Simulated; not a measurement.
## Equation of state of selenium, trigonal (grey) selenium

Method: DFT, PBEsol, plane waves (420 eV) with PAW, scalar-relativistic. (PAW data from PBE, frozen cores regenerated.)

The cell is scaled uniformly from the relaxed one, with fractional coordinates and shape fixed. Energies are extrapolated to zero smearing, pressures are those at the given smearing. Because the bonds are stretched with the cell, B₀ of this curve lies above the true bulk modulus of such a structure. Magnetic state: spin not included.

| V (Å³/atom) | E − E₀ (meV/atom) | P (GPa) |
| --- | --- | --- |
| 21.282 | 91.8 | 11.41 |
| 22.250 | 37.5 | 6.74 |
| 23.217 | 8.6 | 2.98 |
| 24.184 | 0.0 | -0.04 |
| 25.152 | 7.8 | -2.47 |
| 26.119 | 28.8 | -4.42 |
| 27.087 | 60.3 | -5.98 |

(1) Fit a third-order Birch-Murnaghan equation.

## Answers

(1) V₀ = 24.17 Å³/atom, B₀ = 68 GPa, B₀′ = 4.4.

Timing: 7 timed runs behind this (PBEsol equation of state; inputs of 3 atoms) needed 12 to 16 s of wall time each (median 13 s), on one thread (processor not recorded). The program was a development build.
